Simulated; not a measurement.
Theory: DFT PBE, scalar-relativistic, plane waves, PAW. Settings: cutoff 420 eV, Γ-centred meshes spaced at most about 0.3 Å⁻¹, and about 0.25 Å⁻¹ or finer for metals (2π included), Gaussian smearing. No spin polarisation in the final relaxations.

All energies are static (0 K, no zero-point motion).

Two forms of ZnCd4S were relaxed alike.

A.

```
CELL_PARAMETERS angstrom
4.45127 0.00000 0.00000
0.00000 4.45127 0.00000
0.00000 0.00000 7.17334
ATOMIC_POSITIONS crystal
Zn 0.00000 0.00000 0.00000
Cd 0.50000 0.00000 0.76812
Cd 0.00000 0.50000 0.23188
Cd 0.50000 0.00000 0.23188
Cd 0.00000 0.50000 0.76812
S 0.50000 0.50000 0.50000
```

B.

```
CELL_PARAMETERS angstrom
0.00000 4.09951 4.09951
4.09951 0.00000 4.09951
4.09951 4.09951 0.00000
ATOMIC_POSITIONS crystal
Zn 0.50000 0.50000 0.50000
Cd 0.87491 0.87491 0.37528
Cd 0.87491 0.37528 0.87491
Cd 0.87491 0.87491 0.87491
Cd 0.37528 0.87491 0.87491
S 0.25000 0.25000 0.25000
```

Question: Which is lower in energy, and by how much?

Answer: A is lower, by 299 meV/atom. A has space group P4/mmm (No. 123), 23.7 Å³/atom and no gap on its mesh; B has space group F-43m (No. 216), 23.0 Å³/atom and no gap. Counting Cd or Zn atoms around S (for each partner element, those within 1.25 times its shortest distance or 1.15 times the sum of covalent radii, where it is the nearest in units of that sum or under 1.3; the shortest distance is added where it exceeds 1.18 times the sum of covalent radii), A has S 8 from 2.9 Å and B has S 12 from 3.4 Å. The lower one is the more open, so pressure narrows the difference. In A, Zn is surrounded by 8 Cd at 2.78 Å; Cd has 2 Zn at 2.78 Å, 2 S at 2.94 Å and 5 Cd at 3.15–3.33 Å; S is surrounded by 8 Cd at 2.94 Å. In B, Zn is surrounded by 12 Cd at 3.40 Å and 4 S at 3.55 Å; Cd is surrounded by 6 Cd at 2.90 Å, 3 Zn at 3.40 Å and 3 S at 3.40 Å; around S lie 12 Cd at 3.40 Å and 4 Zn at 3.55 Å. Both come from invented guesses.

A magnetic state wasn't ruled out in cells without spin, among them F-43m. Cells relaxed within their symmetry can be saddle points.

Of two of the runs behind this (PBE cell relaxation; inputs of 6 atoms), the shorter took 1.9 min of wall time and the longer 2.2 min, on one thread of Arm Neoverse V1. Launch command: `dft run input.yaml --threads 1 --pin off --max-ram 2560MiB --backend cpu --events-out ev --progress --plain --runs-dir out`. The hosts were shared, and the program was a development build.
